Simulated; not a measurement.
Computed with DFT PBE, scalar-relativistic, plane waves, PAW. All cells share a 420 eV cutoff and Γ-centred k meshes spaced at most about 0.3 Å⁻¹ (about 0.25 or finer for metals, 2π included). Spin is collinear in cells that carry moments; the others ran without spin or lost their moments.

Temperature and zero-point effects are left out.

Two relaxed structures of CdCoCl4:

A. (no moments)

```yaml
crystal:
  lattice:
    - [4.22653, -4.30085, 0.00000]
    - [4.22653, 4.30085, 0.00000]
    - [0.00000, 0.00000, 3.64370]
  atoms:
    - { symbol: Cd, position: [0.00000, 0.00000, 0.00000] }
    - { symbol: Co, position: [0.50000, 0.50000, 0.50000] }
    - { symbol: Cl, position: [0.21906, 0.21906, 0.50000] }
    - { symbol: Cl, position: [0.78094, 0.78094, 0.50000] }
    - { symbol: Cl, position: [0.67358, 0.32642, 0.00000] }
    - { symbol: Cl, position: [0.32642, 0.67358, 0.00000] }
```

B. (opposed moments near 2.5 μB on the magnetic atoms; signs in the order of the file 0 0 + − 0 0 0 0 0 0 0 0)

```yaml
crystal:
  lattice:
    - [4.26548, -4.29409, 0.00000]
    - [4.26548, 4.29409, 0.00000]
    - [0.00000, 0.00000, 7.61690]
  atoms:
    - { symbol: Cd, position: [0.00000, 0.00000, 0.75000] }
    - { symbol: Cd, position: [0.00000, 0.00000, 0.25000] }
    - { symbol: Co, position: [0.50000, 0.50000, 0.00000] }
    - { symbol: Co, position: [0.50000, 0.50000, 0.50000] }
    - { symbol: Cl, position: [0.21010, 0.21010, 0.00000] }
    - { symbol: Cl, position: [0.78990, 0.78990, 0.00000] }
    - { symbol: Cl, position: [0.68104, 0.31896, 0.75000] }
    - { symbol: Cl, position: [0.31896, 0.68104, 0.75000] }
    - { symbol: Cl, position: [0.21010, 0.21010, 0.50000] }
    - { symbol: Cl, position: [0.78990, 0.78990, 0.50000] }
    - { symbol: Cl, position: [0.68104, 0.31896, 0.25000] }
    - { symbol: Cl, position: [0.31896, 0.68104, 0.25000] }
```

**Question.** Which magnetic state is lower, and by how much?

**Answer.** B is lower, by 127 meV/atom. The two are one arrangement of atoms in two magnetic states, so this is the energy between those states, with the strain that each brings. A has Cd and Co ordered on rutile sites, space group Cmmm (No. 65), 22.1 Å³/atom and no gap on its mesh; B has Cd and Co ordered on rutile sites, space group Cmmm (No. 65), 23.3 Å³/atom and a gap of 0.65 eV. The lower one is the more open, so pressure narrows the difference. Both come from invented guesses.

Kohn–Sham gaps at this level usually fall short of measured ones. In such compounds of Co a zero gap at this level may well be an artefact, since no Hubbard U is applied. In Cmmm at 22.1 Å³/atom an odd number of electrons in the primitive cell allows no gap without spin; a larger cell or a magnetic state could open one. Another magnetic order may lie lower. Cells relaxed within their symmetry can be saddle points.
